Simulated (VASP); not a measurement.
LiBr in VASP 6.6.1, single-point calculation

INCAR

```
ENCUT = 520
EDIFF = 1E-7
LREAL = .FALSE.
SIGMA = 0.1
PREC = Accurate
ISMEAR = -1
NBANDS = 12
ISIF = 2
NELM = 99
NSW = 0
LCHARG = .FALSE.
LWAVE = .FALSE.
GGA = AM
LASPH = .TRUE.
IBRION = -1
```

KPOINTS

```
KPOINTS created by Atomic Simulation Environment
0
Gamma
8 8 8
0 0 0
```

POSCAR

```
Li Br
 1.0000000000000000
     0.0000000000000000    2.7395650468000001    2.6710759205999999
     2.7395650468000001    0.0000000000000000    2.6710759205999999
     2.7395650468000001    2.7395650468000001    0.0000000000000000
 Li  Br
   1   1
Cartesian
  0.0000000000000000  0.0000000000000000  0.0000000000000000
  2.7395650468000001  2.7395650468000001  2.6710759205999994
```

The recommended PBE PAW datasets give the neutral cell 10 valence electrons.

Command

```
mpirun -np 1 vasp_std
```

Question: How does this run end, and what does it give?

Answer: It converged. Results: gap between bands v and c on the k mesh 5.05 eV; least direct gap on the k mesh 5.05 eV; pressure 0.6 GPa. Band v is the last that the valence electrons fill when counted band by band, and c is the next.

OSZICAR

```
N       E                     dE             d eps       ncg     rms          rms(c)
DAV:   1     0.400150842208E+02    0.40015E+02   -0.37878E+03  1416   0.744E+02
DAV:   2    -0.420299101817E+01   -0.44218E+02   -0.42492E+02  1776   0.135E+02
DAV:   3    -0.656485851830E+01   -0.23619E+01   -0.23554E+01  1824   0.323E+01
DAV:   4    -0.663015730839E+01   -0.65299E-01   -0.65270E-01  1968   0.509E+00
DAV:   5    -0.663113736159E+01   -0.98005E-03   -0.98005E-03  1872   0.510E-01    0.209E+00
DAV:   6    -0.659812284152E+01    0.33015E-01   -0.60737E-02  1864   0.117E+00    0.123E+00
DAV:   7    -0.659944401984E+01   -0.13212E-02   -0.39178E-02  2088   0.104E+00    0.408E-01
DAV:   8    -0.660183150809E+01   -0.23875E-02   -0.43963E-03  1696   0.425E-01    0.514E-02
DAV:   9    -0.660184266408E+01   -0.11156E-04   -0.13421E-04  1748   0.836E-02    0.220E-02
DAV:  10    -0.660187126841E+01   -0.28604E-04   -0.59958E-05  1676   0.518E-02    0.953E-03
DAV:  11    -0.660187560821E+01   -0.43398E-05   -0.44628E-06  1868   0.135E-02    0.438E-03
DAV:  12    -0.660187577163E+01   -0.16342E-06   -0.58783E-07  1644   0.530E-03    0.932E-04
DAV:  13    -0.660187537808E+01    0.39355E-06   -0.35740E-08  1328   0.140E-03    0.439E-04
DAV:  14    -0.660187540963E+01   -0.31549E-07   -0.35046E-09   888   0.448E-04
   1 F= -.66018754E+01 E0= -.66018754E+01  d E =-.452810E-10
```

Standard output (part)

```
POSCAR found type information on POSCAR LiBr
 POSCAR found :  2 types and       2 ions
 LDA part: xc-table for (Slater+PW92), standard interpolation
 POSCAR, INCAR and KPOINTS ok, starting setup
 WAVECAR not read
 entering main loop
```

On sound settings PBE gives a gap of 5.09 eV on its mesh and a pressure of 1.2 GPa for the intended cell.

Timing: the VASP run behind this (2 atoms in its input) took 24 s on one MPI rank of Intel Xeon Platinum 8488C. The host was shared, so the time is rough.
